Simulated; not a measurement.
# Structure search: one CsScAgC6N6 candidate

All numbers below come from DFT PBE, scalar-relativistic, plane waves, PAW. Cutoff 420 eV, Gaussian smearing, Γ-centred meshes. Cell and atoms relax first on a coarse mesh and then on a finer one. In between, the cell is made exact in the group found at 0.06 Å. In metals the finer mesh still leaves noise of several meV/atom or more. The steps can't lower the symmetry of their start. Collinear spin is switched on along the way, since trial moments persisted in a coarse test.

The guess for CsScAgC6N6 was made by a generator: cyanide-bridged rock-salt net of two metals, 1 guest cations a cell (F-43m, No. 216). Its size is a rough estimate.

```
Cs Sc Ag C N
1.0
     0.00000    5.31200    5.31200
     5.31200    0.00000    5.31200
     5.31200    5.31200    0.00000
Cs Sc Ag C N
1 1 1 6 6
Direct
  0.75000 0.75000 0.75000
  0.50000 0.50000 0.50000
  0.00000 0.00000 0.00000
  0.80968 0.19032 0.19032
  0.19032 0.19032 0.80968
  0.80968 0.19032 0.80968
  0.19032 0.80968 0.80968
  0.80968 0.80968 0.19032
  0.19032 0.80968 0.19032
  0.69955 0.30045 0.30045
  0.30045 0.30045 0.69955
  0.69955 0.30045 0.69955
  0.30045 0.69955 0.69955
  0.69955 0.69955 0.30045
  0.30045 0.69955 0.30045
```

The zero of energy is the elements' standard structures at the same level (N₂ as a molecule); no fitted shifts are applied.

**Question.** Describe the relaxed structure.

**Answer.** The symmetry stays F-43m (No. 216). The volume per atom grows by 23.9 %, from 20.0 to 24.8 Å³. The shortest distance stays 1.17 Å (C–N). The energy falls by about 0.22 eV/atom (the start's value is from the coarse mesh). The end is written in a standard setting, so origin, axes and order of atoms can differ from the start's. Conventional cell: a = 11.411 Å. Cs has 12 C at 4.07 Å and 12 N at 4.09 Å; Sc is surrounded by 6 N at 2.19 Å; Ag has 6 C at 2.34 Å; C has 1 N at 1.17 Å, 1 Ag at 2.34 Å, 4 C at 3.31 Å, 1 Sc at 3.37 Å, 4 N at 4.02 Å, 2 Cs at 4.07 Å and 4 N at 4.22 Å; N has 1 C at 1.17 Å, 1 Sc at 2.19 Å, 4 N at 3.10 Å, 1 Ag at 3.51 Å, 4 C at 4.02 Å, 2 Cs at 4.09 Å and 4 C at 4.22 Å.

```
Cs Sc Ag C N
1.0
     0.00000    5.70544    5.70544
     5.70544    0.00000    5.70544
     5.70544    5.70544    0.00000
Cs Sc Ag C N
1 1 1 6 6
Direct
  0.75000 0.75000 0.75000
  0.50000 0.50000 0.50000
  0.00000 0.00000 0.00000
  0.79499 0.20501 0.20501
  0.79499 0.79499 0.20501
  0.20501 0.79499 0.20501
  0.20501 0.79499 0.79499
  0.20501 0.20501 0.79499
  0.79499 0.20501 0.79499
  0.69226 0.30774 0.30774
  0.69226 0.69226 0.30774
  0.30774 0.69226 0.30774
  0.30774 0.69226 0.69226
  0.30774 0.30774 0.69226
  0.69226 0.30774 0.69226
```

**Question.** How does it come out in energy, and is it a metal?

**Answer.**

| Property | Result |
| --- | --- |
| Energy over the elements | +0.15 eV/atom |
| Gap on the 6×6×6 mesh of the 15-atom cell | 0 eV (a metal) |
| Net moment per atom | 0.07 μB |
| Moment by site | Ag 0.4 μB |

A positive value: parting into the elements would lower its energy.

The last run used collinear spin and Gaussian smearing of 0.10 eV. The reference form of C is held partly by dispersion forces, which this level lacks. Another magnetic order may lie lower. Symmetry constrained the relaxation, so the result can be a saddle point. Site moments count only spheres around the atoms; the net moment includes the space between them.

Wall times with 15 atoms in the input, where recorded: PBE single point, 2.2 min; PBE cell relaxation (2 runs), 9.1 to 11 min each. They ran on one thread of Arm Neoverse N1. Launch command: `dft run input.yaml --threads 1 --pin off --max-ram 2560MiB --backend cpu --events-out ev --progress --plain --runs-dir out`. This isn't a like-for-like benchmark. The hosts were shared with other jobs. The program was a development build.
